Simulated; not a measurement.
# CdBr2: a single-point run

Wanted: a converged single-point run for CdBr2, and a check of what comes out. The structure is shown as the input types it.

Method: density functional or hybrid calculation with the settings of its input, plane waves (as first typed).

## (1) The starting structure

Symmetry: R-3m, No. 166, trigonal system. Conventional cell: a = 3.982 Å, b = 3.982 Å, c = 18.851 Å, α = 90.00°, β = 90.00°, γ = 120.00°. Cd (site symmetry -3m) is surrounded by 6 Br at 2.78 Å. Br (site symmetry 3m) has 3 Cd at 2.78 Å as nearest neighbours.

Structure file:

```
Cd Br
1.0
     1.99076    1.14937    6.28369
    -1.99076    1.14937    6.28369
     0.00000   -2.29873    6.28369
Cd Br
1 2
Direct
  0.00000 0.00000 0.00000
  0.25027 0.25027 0.25027
  0.74973 0.74973 0.74973
```

## (2) The run

Input file input.yaml:

```yaml
crystal:
  lattice:
    - [1.9907620491, 1.149367005, 6.2836890995]
    - [-1.9907620491, 1.149367005, 6.2836890995]
    - [0.0, -2.2987340099, 6.2836890995]
  atoms:
    - { symbol: Cd, position: [0.0, 0.0, 0.0] }
    - { symbol: Br, position: [0.25027225, 0.25027225, 0.25027225] }
    - { symbol: Br, position: [0.74972775, 0.74972775, 0.74972775] }
kpoints:
  mp_grid: { grid: [6, 6, 6] }
hamiltonian:
  xc: pbe
scf:
  occupations: { method: fixed }
  n_extra_bands: 4
  convergence: { dr2_threshold: 1.0e-20 }
  max_iter: 71
output:
  forces: true
  stress: true
  eigenvalues: true
```

Launch:

```
dft run input.yaml --threads 4 --pin off --max-ram 3686MiB --backend cpu --events-out ev --progress --plain --runs-dir out
```

Q: Will this input give a usable result? If not, why, and what should change?

This run ends as converged. That alone doesn't make the input a sound one.

The suspect setting: scf.convergence.dr2_threshold is 1.0e-20. What could go wrong: threshold needlessly tight. Once met, so tight a threshold does no harm; it costs cycles.

To check: delete scf.convergence.dr2_threshold (the default then holds).

Of two timed runs behind this (inputs of 3 atoms), the shorter needed 4 s of wall time and the longer 6.3 s, on 4 threads (processor not recorded). Of these: PBE single point, 4 s. The program was a development build.
